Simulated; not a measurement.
# Settings compared: Ba2Bi

The command:

```bash
dft run input.yaml --threads 1 --pin off --max-ram 2560MiB --backend cpu --events-out ev --progress --plain --runs-dir out
```

Input:

```yaml
crystal:
  lattice:
    - [0.0, 4.458528, 0.0]
    - [4.458528, 0.0, 0.0]
    - [2.229264, 2.229264, -7.931838]
  atoms:
    - { symbol: Bi, position: [0.0, 0.0, 0.0] }
    - { symbol: Ba, position: [0.37, 0.37, 0.26] }
    - { symbol: Ba, position: [0.63, 0.63, 0.74] }
  symmetry: { tolerance: 0.0003 }
kpoints:
  mp_grid: { grid: [4, 4, 4], shift: [0, 0, 0] }
magnetization:
  spin_polarized: false
scf:
  occupations: { method: fermi_dirac }
hamiltonian:
  pseudopotentials: { kind: paw }
  xc: pbe
basis:
  ecutwfc: 420
output:
  forces: true
  stress: true
  eigenvalues: true
```

Origin of the cell: a known structure type with other elements, at an estimated volume, so it need not be a known compound.

The smearing width isn't typed, so it takes its default of 0.1 eV.

Output of this run (shortened):

```
SCF iter   1: F=—  HF=-24297.445309 eV  Δρ=1.61e-3  dr2=8.47e-3
SCF iter   2: F=—  HF=-24297.445537 eV  Δρ=1.03e-3  dr2=2.75e-3
SCF iter   3: F=—  HF=-24297.446407 eV  Δρ=4.00e-4  dr2=6.03e-4
SCF iter   4: F=—  HF=-24297.446566 eV  Δρ=1.23e-4  dr2=3.72e-5
SCF iter   5: F=—  HF=-24297.446594 eV  Δρ=2.82e-5  dr2=3.42e-6
SCF iter   6: F=—  HF=-24297.446595 eV  Δρ=1.04e-5  dr2=4.47e-7
SCF iter   7: F=-24297.446595 eV  HF=-24297.446595 eV  Δρ=2.88e-6  dr2=3.04e-8
SCF 1 converged in 7 iterations: F = -24297.446595 eV  dr2 = 3.04e-8
SCF converged after 7 iterations
Free energy (F): -24297.446595 eV
Harris-Foulkes:  -24297.446595 eV  (|F-HF|=9.02e-9)
Internal energy: -24297.304700 eV  (E = F + TS)
E sigma→0 (E₀):  -24297.375648 eV
Entropy (-TS):   -0.141895 eV (-47.298 meV/atom)
Fermi energy:    6.812810 eV
--- Per-component energies (eV) ---
  E_band       = -292.562916
  E_kinetic    = 636.709816
  E_local      = -2894.881075  (includes V_loc(G=0)·N_el)
  E_nonlocal   = 671.628540
  E_hartree    = 1032.124288
  E_xc         = -484.594459
  E_vxc        = -411.966866  (∫ρ·V_xc dr)
  E_paw        = -21115.450086  (= ΣΔE_a)
  E_vpaw       = -358.293560  (= ΣTr[D̂ρ^β])
  E_aug_tail   = -0.000445  (compensation charges beyond the density's cutoff)
  E_ewald      = -2142.841278
  E_smearing   = -0.141895  (= −TS)
  Σ components = -24297.446595   (vs F -24297.446595, Δ=0.00e0)
--- Forces (eV/Å), atoms counted from 1 ---
  atom   1  Bi    -0.000000    -0.000000     0.000000
  atom   2  Ba     0.000000     0.000000     0.492437
  atom   3  Ba     0.000000     0.000000    -0.492437
  max |Σ_I F_I| component: 5.55e-17 eV/Å
--- Stress (GPa, compression-positive) ---
       -0.810382       0.000000       0.000000
        0.000000      -0.810382       0.000000
        0.000000       0.000000      -1.292823
  P = ⅓ Tr σ = -0.9712 GPa (-9.712 kbar)
```

The same input was run again with these changes:

1. `hamiltonian.dispersion` default → d3bjatm; `basis.xc_grid` default → 3; `magnetization` { spin_polarized: false } → { spin_polarized: true } (starts: small); typed moments: Bi1 0.2, Ba2 0.2, Ba3 0.2
2. `scf.occupations.width` default → 0.3
3. `basis.ecutrho_ratio` default → 8; `kpoints.mp_grid.grid` [4, 4, 4] → [5, 5, 5]; `scf.mixing.algorithm` default → anderson; `scf.mixing.beta` default → 0.7; `scf.mixing.ndim` default → 8
4. `kpoints.mp_grid` misspelt as mp-grid; `scf.max_iter` default → 50

| run | end | SCF iterations | P (GPa) | max force component (eV/Å) | moment (μB) | ΔE(σ→0) (meV/atom) |
| --- | --- | --- | --- | --- | --- | --- |
| base | converged | 7 | -0.97 | 0.492 | – | 0 |
| 1 | converged | 17 | -1.68 | 0.491 | 0.00 | – |
| 2 | converged | 7 | -0.90 | 0.322 | – | -22.10 |
| 3 | converged | 7 | -0.97 | 0.467 | – | -5.56 |
| 4 | input refused | 0 | – | – | – | – |

Energies are compared only where functional, datasets, charge and starting cell are the same.

Not properties of the system: run 2 (too coarse or loose: `scf.occupations.width` = 0.3).

Caveats of the base run: no moments, though an odd count or open d shells may carry them; no spin-orbit coupling, though heavy elements are present; the k mesh is coarse if the cell is a metal.

Run 1: a starting moment was lost.
Run 2: wide smearing.

Time of the base run: 2.5 s on 1 thread of Arm Neoverse V2, with other jobs on the host, peak memory 0.38 GiB, from the program's own first density.
